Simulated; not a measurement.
O, relaxation

The input file (plane waves):

```yaml
crystal:
  lattice:
    - [-1.226976, 1.226976, 1.226976]
    - [1.226976, -1.226976, 1.226976]
    - [1.226976, 1.226976, -1.226976]
  atoms:
    - { symbol: O, position: [0.0, 0.0, 0.0] }
  symmetry: { tolerance: 0.0003 }
kpoints:
  mp_grid: { grid: [10, 10, 10], shift: [0.5, 0.5, 0.5] }
magnetization:
  spin_polarized: false
scf:
  occupations: { method: methfessel_paxton, width: 0.1112 }
hamiltonian:
  pseudopotentials: { kind: paw, source: jth }
  xc: pbe
basis:
  ecutwfc: "500 eV"
output:
  forces: true
  stress: true
  eigenvalues: true
relax:
  max_steps: 40
  cell: {}
```

Launch command:

```bash
dft run input.yaml --threads 1 --pin off --max-ram 2560MiB --backend cpu --events-out ev --progress --plain --runs-dir out
```

Origin of the cell: a known structure type with other elements, at an estimated volume, so it need not be a known compound.

Output (shortened):

```
Warning: basis.ecutwfc = 500 eV is below the records' recommended 1380 eV, and the density's cutoff is lower with it unless basis.ecutrho_ratio is high enough to keep the records' density cut […]
Warning: <dir> the checks of this O dataset prove no rule for summing its radial tables, as where they were carried onto another mesh than they were made on, and Gregory's rule is taken, unde […]
Pseudopotentials: kind: paw
Pseudopotential: O, paw, valence charge 6, recommended cutoff 1380 eV (normal), O.paw
Functional definition: PBE
  exchange = pbe_x(kappa = kappa, mu = beta*pi^2/3)
  correlation = pbe_c(beta = beta)
Crystal: 1 atoms, lattice volume = 7.389 Å³
Basis set: ecut = 500 eV, 201 PW (Γ), exchange–correlation on 32×32×32 points (8 copies of the dense FFT grid, shifted against one another)
Bands: 7, of which v1, the nominal top of the filled ones, is band 3 counted from 1 (2 counted from 0)
Symmetry: 48 space group operations
Space group: Im-3m (ITA 229), of the structure as read, at distance tolerance 5.8e-4 Å
[… 3 lines left out …]
Initial density: superposition of atomic densities (chi_scale 0.1, normalization cell)
Functional: x = pbe(κ = 0.804, μ = 0.219515), c = pbe(β = 0.066725)
SCF iter   1: F=—  HF=-562.389598 eV  Δρ=1.09e-2  dr2=2.23e-3
SCF iter   2: F=—  HF=-562.392248 eV  S|Δr|=    0.00e0  Δρ=5.54e-3  dr2=5.93e-4
SCF iter   3: F=—  HF=-562.393377 eV  S|Δr|=    0.00e0  Δρ=9.50e-4  dr2=3.72e-5
SCF iter   4: F=—  HF=-562.393362 eV  S|Δr|=    0.00e0  Δρ=2.52e-4  dr2=3.10e-6
SCF iter   5: F=—  HF=-562.393361 eV  S|Δr|=    0.00e0  Δρ=9.31e-5  dr2=3.87e-7
SCF iter   6: F=-562.393361 eV  HF=-562.393361 eV  S|Δr|=    0.00e0  Δρ=1.68e-5  dr2=1.22e-8
relax step   1: F+E_penalty+E_count = -562.393361 eV  Δ(F+E_penalty+E_count) = +0.000e0 eV  max|allowed force component| = 0.000e0 eV/Å  Δτ_max = 0.0000 Å  P = +7.475 GPa  Ω = 7.389 Å³  (6 SC […]
relax step   2: F+E_penalty+E_count = -562.395103 eV  Δ(F+E_penalty+E_count) = -1.742e-3 eV  max|allowed force component| = 0.000e0 eV/Å  Δτ_max = 0.0000 Å  P = +1.965 GPa  Ω = 7.586 Å³  ener […]
relax step   3: F+E_penalty+E_count = -562.394103 eV  Δ(F+E_penalty+E_count) = +1.000e-3 eV  max|allowed force component| = 0.000e0 eV/Å  Δτ_max = 0.0000 Å  P = +0.065 GPa  Ω = 7.659 Å³  ener […]
[… 4 lines left out …]
relax step   8: F+E_penalty+E_count = -562.401065 eV  Δ(F+E_penalty+E_count) = -1.436e-3 eV  max|allowed force component| = 0.000e0 eV/Å  Δτ_max = 0.0000 Å  P = +0.101 GPa  Ω = 7.719 Å³  stress off target by 1.01e-1 GPa […]
relax step   9: F+E_penalty+E_count = -562.400979 eV  Δ(F+E_penalty+E_count) = +8.594e-5 eV  max|allowed force component| = 0.000e0 eV/Å  Δτ_max = 0.0000 Å  P = +0.004 GPa  Ω = 7.724 Å³  ener […]
relax step  10: F+E_penalty+E_count = -562.400979 eV  Δ(F+E_penalty+E_count) = -7.930e-10 eV  max|allowed force component| = 0.000e0 eV/Å  Δτ_max = 0.0000 Å  P = +0.005 GPa  Ω = 7.724 Å³  stress off target by 4.98e-3 GPa […]
SCF 10 converged in 4 iterations: F = -562.400979 eV  dr2 = 2.52e-14
basis re-selected at this cell: Δ(F+E_penalty+E_count) = -7.930e-10 eV, ΔP = +0.001 GPa vs the last step (what re-selecting the basis moved, of the pressure what is left beyond the Pulay corr […]
SCF converged after 4 iterations
Stability not checked: this state was not tested for a lower state beside it, because cold or Methfessel-Paxton smearing, or corrected tetrahedra, fill the levels in a way that the test cannot read (fill_not_monotonic; […]
Free energy (F): -562.400979 eV
Harris-Foulkes:  -562.400979 eV  (|F-HF|=2.27e-13)
Internal energy: -562.400955 eV  (E = F + TS)
E sigma→0 (E₀):  -562.400973 eV
[… 16 lines left out …]
  Σ components = -562.400979   (vs F -562.400979, Δ=0.00e0)
--- Forces (eV/Å), atoms counted from 1 ---
  atom   1  O      0.000000    -0.000000     0.000000
  max |Σ_I F_I| component: 0.0 eV/Å
--- Stress (GPa, compression-positive) ---
        0.004980       0.000000       0.000000
        0.000000       0.004980      -0.000000
        0.000000      -0.000000       0.004980
  P = ⅓ Tr σ = 0.0050 GPa (0.050 kbar)
--- Relaxed structure (7 steps of the walk, 7 accepted, 3 SCFs on fresh bases) ---
  F+E_penalty+E_count = -562.400979 eV   max|allowed force component| = 0.000e0 eV/Å   (the final SCF, on the basis selected at the relaxed cell)
```

Caveats: no spin, though holes on the anions or broken bonds may carry moments; settings drawn outside the advised range, so the result may not be the system's; the cutoff lies below the datasets' advice; the k mesh is coarse if the cell is a metal; the relaxation held the start's symmetry, so the end may be a saddle point.

The run took 4.4 s of wall time on 1 CPU thread(s) of a shared host, from the program's own first density.
